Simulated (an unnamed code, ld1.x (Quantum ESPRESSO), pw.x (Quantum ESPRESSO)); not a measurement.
From atom to crystal: TM potential for Al

* Element: aluminium
* Generator: ld1.x (Quantum ESPRESSO) 7.5
* Type: norm-conserving Troullier–Martins (Kleinman–Bylander form)
* Functional: PBE
* Relativity: scalar-relativistic
* Frozen core: [Ne]
* Valence charge: 3
* Reference configuration: 3s1 3p0 (charge +2)
* Partial waves: 3s (bound): rc 1.30 bohr; 3p (bound, empty): rc 2.10 bohr; 3d channel at 0.15 Ry: rc 2.15 bohr
* Local potential: the d channel
* Core correction: none

Crystal test: bcc Al in pw.x 7.5, no spin, 14³ k-points, Fermi–Dirac smearing 0.01 Ry, cutoffs 100/400 Ry. The reference is all-electron LAPW (unnamed code) with the same functional, mesh and smearing; V0 and B0 come from Birch–Murnaghan fits to the pressures at five volumes. Errors are pseudo minus all-electron; Δ is the rms difference of the E(V) curves that follow from these fits, minima aligned, over ±6 % about the mean V0. Mesh and smearing are coarse, so the numbers serve the comparison and aren't converged zero-temperature values; the lattice is a test structure that the element need not adopt.

```json
{"V (Å³/atom)": "16.098", "P all-electron (GPa)": "4.02", "P pseudo (GPa)": "4.08"}
{"V (Å³/atom)": "16.521", "P all-electron (GPa)": "1.91", "P pseudo (GPa)": "1.99"}
{"V (Å³/atom)": "16.945", "P all-electron (GPa)": "0.07", "P pseudo (GPa)": "0.16"}
{"V (Å³/atom)": "17.369", "P all-electron (GPa)": "-1.53", "P pseudo (GPa)": "-1.44"}
{"V (Å³/atom)": "17.792", "P all-electron (GPa)": "-2.94", "P pseudo (GPa)": "-2.85"}
```

All-electron: a0 = 3.237 Å (V0 = 16.96 Å³/atom), B0 = 68.4 GPa.

Pseudopotential: mean pressure error (GPa): +0.08; a0 (Å): 3.239; a0 error (%): +0.04; B0 error (%): -1.0; Δ (meV/atom): 0.3.

Question: At the middle volume, how do free energy and pressure move when the wave cutoff is lowered (ecutrho kept at four times it)?

Answer:

```csv
cutoff (Ry),shift of F (meV/atom),shift of P (GPa)
45,+34.8,-2.22
60,+8.1,-0.02
80,+1.4,-0.13
```

The run at the middle volume (104 k-points, 6 iterations) took about 17 s on one core of a shared host (Neoverse-V1, 32 threads, 247 GiB, load 15).
